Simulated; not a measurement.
Space group P-4m2 (No. 115). a = 3.976 Å, b = 3.976 Å, c = 5.625 Å, α = 90.00°, β = 90.00°, γ = 90.00°
```
atom  site  symmetry       x       y       z
  Ga    2g      2mm.  0.5000  0.0000  0.7409
   P    1d      -4m2  0.0000  0.0000  0.5000
  As    1b      -4m2  0.5000  0.5000  0.0000
```

Equation of state of this Ga₂AsP structure (not necessarily the ground state), with shape and atoms relaxed at each volume where symmetry leaves them free. All numbers below come from an electronic-structure code, DFT PBE, scalar-relativistic, plane waves, PAW.

Settings: cutoff 420 eV, Γ-centred mesh 8×8×6 on the computed 4-atom cell, Gaussian smearing of 0.02 eV; no spin polarisation.

| V (Å³/atom) | E − E(largest V) (meV/atom) | P (GPa) | gap on mesh (eV) |
| --- | --- | --- | --- |
| 19.565 | 46.90 | 11.71 | 1.04 |
| 20.232 | 6.06 | 8.01 | 1.12 |
| 20.899 | -20.57 | 4.88 | 1.20 |
| 21.566 | -35.21 | 2.23 | 1.03 |
| 22.233 | -39.70 | -0.01 | 0.81 |
| 22.899 | -35.63 | -1.89 | 0.59 |
| 23.566 | -24.34 | -3.48 | 0.38 |
| 24.456 | 0.00 | -5.22 | 0.11 |

Fit a third-order Birch–Murnaghan equation, E = E0 + (9V0B0/16)·[(x − 1)³B0' + (x − 1)²(6 − 4x)] with x = (V0/V)^(2/3), to E(V).

V0 = 22.23 Å³/atom, B0 = 68 GPa, B0' = 4.6.

The cell was found from a structure generator's guess, not taken from experiment.

One of the runs behind this, the PBE cell relaxation (4 atoms in its input), needed 74 s of wall time on one thread of AMD EPYC 7R43 (Zen 3), with a peak memory of 0.48 GiB. The command was `dft run input.yaml --threads 1 --pin off --max-ram 2560MiB --backend cpu --events-out ev --progress --plain --runs-dir out`. The host was shared with other jobs. The program was a development build.
